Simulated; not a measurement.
# Zr$_{8}$Nb$_{3}$Cu: short dynamics, then relaxation

A packing of 24 atoms, thrown in at random and pushed apart as soft spheres with like charges further apart (2 Cu, 6 Nb, 16 Zr) went through Langevin stages in a fixed cell of 21.55 Å³/atom, at one k point, without spin and with a Fermi–Dirac width of kT (0.05 eV at least). All numbers below come from DFT PBE, scalar-relativistic, plane waves, PAW.

| thermostat (K) | duration (fs) | friction (1/fs) | cutoff (eV) | mean T (K) | mean P (GPa) | mean square displacement (Å²) |
| --- | --- | --- | --- | --- | --- | --- |
| 3220 | 72 | 0.030 | 320 | 2630 | 4.4 | 0.16 |
| 3220 | 156 | 0.005 | 420 | 3166 | 7.0 | 0.39 |
| 2320 | 138 | 0.005 | 420 | 2313 | 5.1 | 0.48 |
| 1290 | 126 | 0.015 | 420 | 1509 | 2.4 | 0.30 |
| 300 | 93 | 0.015 | 420 | 602 | -0.1 | 0.07 |

Means run over the second half of a stage; pressure includes the kinetic part; displacements count from the stage's start, the atoms' common shift taken off. In so short a run the atoms moved about a bond length or less in the hot stages, so this is an annealed packing, not a quenched equilibrium liquid.

Cell and atoms were then relaxed on coarser meshes and computed once more: Cutoff 420 eV; k points 3×3×3 on the computed 24-atom cell (Γ-centred); Gaussian smearing, width 0.10 eV; no spin polarisation.

Question: What structure is left?

Answer: One draw of many: 21.23 Å³/atom with no gap on the mesh, 0.11 eV/atom above the elements' standard states (static lattices, no corrections for gases) (a random packing after short dynamics, relaxed).

Counting as bonded all pairs within 1.3 times the summed covalent radii:

```
atom → neighbour mean count mean length (Å) spread (Å)
         Cu → Nb        3.00             3.10        0.34
         Cu → Zr        7.50             2.90        0.24
         Nb → Cu        1.00             3.10        0.34
         Nb → Nb        3.33             3.03        0.26
         Nb → Zr        9.83             3.32        0.46
         Zr → Cu        0.94             2.90        0.24
         Zr → Nb        3.69             3.32        0.46
         Zr → Zr       10.50             3.41        0.41
```

Angles between all pairs of such bonds at an atom (mean ± spread): 98 ± 33° at Cu, 96 ± 35° at Nb, 95 ± 35° at Zr.

```
CELL_PARAMETERS angstrom
8.08352 0.07254 0.41520
0.07301 7.82909 0.44973
0.42091 0.47153 8.10173
ATOMIC_POSITIONS crystal
Zr 0.48770 0.98037 0.96900
Zr 0.96536 0.93029 0.42598
Zr 0.15886 0.18329 0.05566
Zr 0.47237 0.26491 0.23103
Zr 0.32772 0.89813 0.31180
Zr 0.75715 0.83480 0.75124
Zr 0.62192 0.63347 0.10029
Zr 0.46999 0.53416 0.48493
Zr 0.14274 0.78582 0.73339
Zr 0.95970 0.83269 0.07902
Zr 0.11386 0.28621 0.41338
Zr 0.35924 0.09889 0.62835
Zr 0.57832 0.35646 0.84711
Zr 0.70371 0.19560 0.51617
Zr 0.95530 0.15149 0.77443
Zr 0.26270 0.58135 0.08082
Nb 0.85726 0.52439 0.61095
Nb 0.21397 0.42217 0.74232
Nb 0.85552 0.50616 0.28885
Nb 0.94359 0.48529 0.94520
Nb 0.78022 0.15141 0.13496
Nb 0.65781 0.84823 0.38193
Cu 0.46076 0.69083 0.77127
Cu 0.13405 0.62482 0.41824
```

The final mesh leaves forces up to 0.30 eV/Å and stresses up to 0.4 GPa: the relaxation ran on a coarser mesh, so the cell's shape, its bonds and its energy belong partly to that mesh.

The relaxation stopped before its thresholds.

The k mesh is coarse.

Cost: 6 runs of about 68 core-minutes in all (earlier runs that led there not counted), on Arm Neoverse V1 (shared hosts).